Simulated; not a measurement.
Method: DFT PBE, scalar-relativistic, plane waves, PAW. Settings: cutoff 420 eV, Γ-centred meshes spaced at most about 0.3 Å⁻¹, and about 0.25 Å⁻¹ or finer for metals (2π included), Gaussian smearing. No spin polarisation.

Temperature and zero-point effects are left out.

Problem. Which of these relaxed structures of Ga₄SeS is the lowest in energy?
A.

```xyz
6
Lattice="0.0000 4.6518 4.6518 4.6518 0.0000 4.6518 4.6518 4.6518 0.0000" Properties=species:S:1:pos:R:3 pbc="T T T"
Ga    0.9449    3.7069    3.7069
Ga    3.7069    0.9449    3.7069
Ga    3.7069    3.7069    0.9449
Ga    0.9449    0.9449    0.9449
Se    6.9777    6.9777    6.9777
S     2.3259    2.3259    2.3259
```

B.

```xyz
6
Lattice="5.4262 0.0000 0.0000 0.0000 5.4262 0.0000 0.0000 0.0000 15.1925" Properties=species:S:1:pos:R:3 pbc="T T T"
Ga    2.7131    2.7131   12.9239
Ga    2.7131    2.7131    2.2686
Ga    2.7131    0.0000    7.5962
Ga    0.0000    2.7131    7.5962
Se    2.7131    2.7131    7.5962
S     2.7131    2.7131    0.0000
```

C.

```xyz
6
Lattice="0.0000 3.9540 3.9540 3.9540 0.0000 3.9540 3.9540 3.9540 0.0000" Properties=species:S:1:pos:R:3 pbc="T T T"
Ga    2.9647    2.9647    4.9434
Ga    2.9647    4.9434    2.9647
Ga    4.9434    2.9647    2.9647
Ga    4.9434    4.9434    4.9434
Se    1.9770    1.9770    1.9770
S     0.0000    0.0000    0.0000
```

D.

```xyz
6
Lattice="4.3753 0.0000 0.0000 0.0000 4.3753 0.0000 0.0000 0.0000 7.8642" Properties=species:S:1:pos:R:3 pbc="T T T"
Ga    0.0000    2.1876    1.8927
Ga    2.1876    0.0000    1.8927
Ga    0.0000    2.1876    5.9716
Ga    2.1876    0.0000    5.9716
Se    0.0000    0.0000    3.9321
S     2.1876    2.1876    0.0000
```

Solution. D. The next of these, C, lies 174 meV/atom higher. Forms: D P4/mmm; C F-43m; A F-43m; B P4/mmm. All come from invented guesses.

Weakly bound directions are ill-defined at this level, which has no dispersion term (P4/mmm at 74.6 Å³/atom), and this can change margins and order among such cells. Cells relaxed within their symmetry can be saddle points. Some structure types and database cells were kept out of the candidates from the start, so a known form may be missing.
